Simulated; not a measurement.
An input:

```yaml
crystal:
  lattice:
    - [14.0, 0.0, 0.0]
    - [0.0, 14.4, 0.0]
    - [0.0, 0.0, 14.8]
  atoms:
    - { symbol: Cu, position: [0.5, 0.5, 0.5], spin: 1.0 }
  symmetry: { detect: false, time_reversal: true }
hamiltonian:
  xc: revpbe
  pseudopotentials:
    kind: paw
    paw:
      Cu: "pseudopotentials/Cu.paw"
basis:
  ecutwfc: 420
  fft_grid_basis: typed
kpoints:
  mp_grid: { grid: [1, 1, 1], shift: [0, 0, 0] }
magnetization:
  spin_polarized: true
scf:
  occupations: { method: fermi_dirac, width: 0.01 }
```

Output

```
Engine: dft, x86_64-unknown-linux-gnu
Pseudopotentials: kind: paw
Pseudopotential: Cu, paw, valence charge 19, recommended cutoff 420 eV (normal) 
Functional definition: revPBE
  parameter kappa = 1.245
  parameter beta = 0.06672455060314922
  exchange = pbe_x(kappa = kappa, mu = beta*pi^2/3)
  correlation = pbe_c(beta = beta)
Crystal: 1 atoms, lattice volume = 2983.680 Å³
Basis set: ecut = 420 eV, 58327 PW (Γ)
Bands: 14, of which v1, the nominal top of the filled ones, is band 10 counted from 1 (9 counted from 0)
Symmetry: 1 space group operations
k-points: 1
Non-local potential: Cu, projectors of the file, l = 0: 3, l = 1: 2, l = 2: 3, l = 3: 1
PAW form: soft (Blöchl's): semilocal exchange-correlation on the pseudo side does not see the compensation charge
PAW frozen core: Cu, regenerated for the run's functional, and the local potential with it (the file was generated under x = pbe(κ = 0.804, μ = 0.2195149727645171), c = pbe(β = 0.06672455060314922))
PAW one-centre angular grid: Cu, 590 points (default); XC on 64 Gauss nodes
Initial density: superposition of atomic densities (neutral atoms: chi_scale 0, normalization atom)
Starting moments: Σ|m| = 1 μB on 1 of 1 site
Initial wavefunctions: pseudopotential atomic-orbital guess
Functional: x = revpbe(κ = 1.245, μ = 0.2195149727645171), c = pbe(β = 0.06672455060314922)
iter 1 solved again at ethr=2.52e-6 eV; its pass at ethr=3.10e-3 eV (dr2=4.78e-4 eV) is discarded
SCF iter   1: F=—  HF=-6625.380343 eV  |F-HF|=—  |Δ(HF+E_count)|=         —  Δρ=8.28e-3 (↑8.11e-3 ↓8.28e-3)  dr2=4.37e-4  dr2_m=1.84e0  M=1.000 μB ∫|m|=1.000 μB  β_m=0.30  ethr=2.52e-6  ⟨swp⟩=4.5  Hψ=272  notcnv=0
spin=Collinear: Resta preconditioning applied to the charge; magnetization (m = ρ↑ − ρ↓) channel mixes plain (no charge-response kernel on spin).
SCF iter   2: F=—  HF=-6625.544816 eV  |F-HF|=—  |Δ(HF+E_count)|=   1.64e-1  Δρ=6.21e-3 (↑6.17e-3 ↓6.21e-3)  dr2=5.09e-5  dr2_m=1.05e0  M=1.000 μB ∫|m|=1.000 μB  β_m=0.30  ethr=2.30e-6  ⟨swp⟩=4.5  Hψ=85  notcnv=0
spin-set hold released at iteration 2 (site moments show no strong build): the magnetisation degrees of freedom join the quasi-Newton model from the next iteration; the mixer history was kept
SCF iter   3: F=—  HF=-6625.638058 eV  |F-HF|=—  |Δ(HF+E_count)|=   9.32e-2  Δρ=4.66e-3 (↑4.66e-3 ↓4.65e-3)  dr2=1.64e-5  dr2_m=5.94e-1  M=1.000 μB ∫|m|=1.000 μB  β_m=0.06  ethr=2.68e-7  ⟨swp⟩=4.0  Hψ=89  notcnv=0
SCF iter   4: F=—  HF=-6625.681943 eV  |F-HF|=—  |Δ(HF+E_count)|=   4.39e-2  Δρ=4.00e-3 (↑3.55e-3 ↓4.00e-3)  dr2=3.33e-3  dr2_m=3.90e-1  M=1.000 μB ∫|m|=1.012 μB  β_m=0.15  ethr=8.62e-8  ⟨swp⟩=4.5  Hψ=86  notcnv=0
SCF iter   5: F=—  HF=-6625.755606 eV  |F-HF|=—  |Δ(HF+E_count)|=   7.37e-2  Δρ=1.21e-3 (↑7.26e-4 ↓1.21e-3)  dr2=3.61e-3  dr2_m=2.55e-2  M=1.000 μB ∫|m|=1.092 μB  β_m=0.15  ethr=8.62e-8  ⟨swp⟩=5.0  Hψ=109  notcnv=0
SCF iter   6: F=—  HF=-6625.759118 eV  |F-HF|=—  |Δ(HF+E_count)|=   3.51e-3  Δρ=5.74e-5 (↑3.07e-5 ↓5.74e-5)  dr2=7.14e-5  dr2_m=3.36e-5  M=1.000 μB ∫|m|=1.122 μB  β_m=0.28  ethr=8.62e-8  ⟨swp⟩=5.0  Hψ=103  notcnv=0
SCF iter   7: F=—  HF=-6625.759182 eV  |F-HF|=—  |Δ(HF+E_count)|=   6.39e-5  Δρ=4.45e-5 (↑3.11e-5 ↓4.45e-5)  dr2=8.98e-5  dr2_m=1.51e-5  M=1.000 μB ∫|m|=1.122 μB  β_m=0.52  ethr=8.62e-8  ⟨swp⟩=2.5  Hψ=56  notcnv=0
SCF iter   8: F=—  HF=-6625.759323 eV  |F-HF|=—  |Δ(HF+E_count)|=   1.42e-4  Δρ=6.89e-6 (↑2.97e-6 ↓6.89e-6)  dr2=8.11e-7  dr2_m=2.99e-7  M=1.000 μB ∫|m|=1.124 μB  β_m=0.66  ethr=8.62e-8  ⟨swp⟩=3.0  Hψ=63  notcnv=0
SCF iter   9: F=—  HF=-6625.759353 eV  |F-HF|=—  |Δ(HF+E_count)|=   2.93e-5  Δρ=1.66e-6 (↑9.50e-7 ↓1.66e-6)  dr2=8.72e-8  dr2_m=1.72e-8  M=1.000 μB ∫|m|=1.124 μB  β_m=0.73  ethr=5.26e-10  ⟨swp⟩=1.0  Hψ=95  notcnv=0
SCF iter  10: F=—  HF=-6625.759356 eV  |F-HF|=—  |Δ(HF+E_count)|=   3.53e-6  Δρ=3.23e-7 (↑3.23e-7 ↓2.67e-7)  dr2=8.83e-10  dr2_m=1.50e-9  M=1.000 μB ∫|m|=1.124 μB  β_m=0.87  ethr=4.59e-10  ⟨swp⟩=2.0  Hψ=55  notcnv=0
iter 11 met the thresholds in force, and the SCF goes on: an eigenvalue changes by 3.11 meV, over its tolerance of 0.50 meV (output.eigenvalues, Limitations)
SCF iter  11: F=-6625.759357 eV  HF=-6625.759357 eV  |F-HF|=7.95e-10  |Δ(HF+E_count)|=   4.64e-7  Δρ=5.79e-8 (↑5.79e-8 ↓2.73e-8)  dr2=1.49e-10  dr2_m=7.65e-12  M=1.000 μB ∫|m|=1.124 μB  β_m=0.93  ethr=4.65e-12  ⟨swp⟩=3.0  Hψ=61  notcnv=0
iter 12 met the thresholds in force, and the SCF goes on: an eigenvalue changes by 0.81 meV, over its tolerance of 0.50 meV (output.eigenvalues, Limitations)
SCF iter  12: F=-6625.759357 eV  HF=-6625.759357 eV  |F-HF|=6.46e-11  |Δ(HF+E_count)|=  8.94e-10  Δρ=1.71e-8 (↑5.90e-9 ↓1.71e-8)  dr2=8.51e-12  dr2_m=9.01e-13  M=1.000 μB ∫|m|=1.124 μB  β_m=1.00  ethr=1.00e-12  ⟨swp⟩=1.0  Hψ=83  notcnv=0
Mixer restart at iter 12: flushing history
SCF iter  13: F=-6625.759357 eV  HF=-6625.759357 eV  |F-HF|=1.49e-10  |Δ(HF+E_count)|=  1.06e-10  Δρ=4.21e-8 (↑4.21e-8 ↓3.51e-8)  dr2=1.06e-10  dr2_m=3.55e-13  M=1.000 μB ∫|m|=1.124 μB  ethr=1.00e-12  ⟨swp⟩=1.0  Hψ=82  notcnv=0
SCF 1 converged in 13 iterations: F = -6625.759357 eV  dr2 = 1.06e-10
iteration 13: the least curvature of the free energy that was read at this close is 0.557 (0.772 in the run's own bands): not negative
SCF converged after 13 iterations
an eigenvalue changed by more than its tolerance at an iteration that met the thresholds in force, so the SCF went on 2 times, its first undamped step at iteration 12: the last check found none over its tolerance
Magnetization: 1.0000 μB (10.0000 up, 9.0000 down)
Absolute magnetization: 1.1090 μB (∫|ρ↑−ρ↓|, with the PAW one-centre terms)
Spin contamination: 0.0030 ħ² per cell (⟨S²⟩ above its minimum at these occupations)
Per-site moments (μB) at R_I (Å): [(0.9999646145472169, 5.775)]
Free energy (F): -6625.759357 eV
Harris-Foulkes:  -6625.759357 eV  (|F-HF|=1.49e-10)
Internal energy: -6625.759357 eV  (E = F + TS)
E sigma→0 (E₀):  -6625.759357 eV
Fermi energy:    -4.275530 eV
--- Per-component energies (eV) ---
  E_band       = -713.436776
  E_kinetic    = 301.285666
  E_local      = -9282.469545  (includes V_loc(G=0)·N_el)
  E_nonlocal   = 412.419867
  E_hartree    = 4226.998307
  E_xc         = -84.409931
  E_vxc        = -107.983046  (∫ρ·V_xc dr)
  E_paw        = -1687.704518  (= ΣΔE_a)
  E_vpaw       = -490.685481  (= ΣTr[D̂ρ^β])
  E_aug_tail   = 0.000303  (compensation charges beyond the density's cutoff)
  E_ewald      = -511.849552
  E_core_change = -0.029953  (= ΣΔE_core)
  E_smearing   = -0.000000  (= −TS)
  E_closure    = -0.000000  (closes the sum)
  Σ components = -6625.759357   (vs F -6625.759357, Δ=0.00e0)
--- Band table (eV) ---
  k-point 0 ↑: bands = ["-114.5019", "-71.8967", "-71.8967", "-71.8966", "-4.8820", "-4.8820", "-4.8820", "-4.8820", "-4.8820", "-4.8524", "-0.8472", "-0.8454", "-0.8432", "-0.1883"]
  k-point 0 ↓: bands = ["-114.5637", "-71.9407", "-71.9407", "-71.9407", "-4.7194", "-4.7194", "-4.7194", "-4.7194", "-4.7193", "-3.8478", "-0.1278", "-0.1237", "-0.1184", "0.0373"]
```

Timing: the run behind this needed 34 s of wall time on 2 threads (processor not recorded). The program was a development build.
